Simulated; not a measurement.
Set up this calculation, as the native input.

| Property | Result |
| --- | --- |
| Task | single point |
| Functional | HSE06 form with a typed share of exact exchange |
| Potentials or basis | built-in PAW |
| Cutoff | 420 eV (not typed: the program's choice for these potentials) |
| k mesh | 4 × 4 × 5 |
| Occupations | fermi-dirac, width 0.05 eV |
| Spin | no spin polarisation |
| Screening (1/Å) | 0.3 |
| Share of exact exchange | 0.25 |

The system is TaGe2.

```
Ta Ge
1.0
     4.32912    0.00000    0.00000
    -2.16456    3.74913    0.00000
     0.00000    0.00000    3.04053
Ta Ge
1 2
Direct
  0.00000 0.00000 0.00000
  0.33333 0.66667 0.50000
  0.66667 0.33333 0.50000
```

The cell was built by a generator and needn't be a form met in nature.

One way to write it, as run:

input

```
crystal:
  lattice:
    - [4.32912224, 0.0, 0.0]
    - [-2.16456112, 3.74912984, 0.0]
    - [0.0, 0.0, 3.04053085]
  atoms:
    - { symbol: Ta, position: [0.0, 0.0, 0.0] }
    - { symbol: Ge, position: [0.33333333, 0.66666667, 0.5] }
    - { symbol: Ge, position: [0.66666667, 0.33333333, 0.5] }
hamiltonian:
  xc: { exchange: pbe, correlation: pbe, exx: { coeff: 0.25, omega: 0.3 } }
  pseudopotentials: { kind: paw }
kpoints:
  mp_grid: { grid: [4, 4, 5] }
scf:
  occupations: { method: fermi_dirac, width: 0.05 }
output:
  forces: true
  stress: true
  eigenvalues: true
```

Results of the run:

| Property | Result |
| --- | --- |
| Pressure | 3.7 GPa |
| Band gap on the k mesh | none (metal or under the smearing width) |

Caveat: the k mesh is coarse (spacing up to 0.42 Å⁻¹), so the values aren't converged, least of all with exact exchange; the PAW data sets come from PBE, with cores solved anew for the run's functional, which leaves a small shift of forces and pressure; the thresholds are loose for stress.

Wall time 38 s on 1 × NVIDIA H100 80GB HBM3 with 2 threads of AMD EPYC 7R13 Processor (Zen 3), on a shared host, peak memory 1.6 GiB.
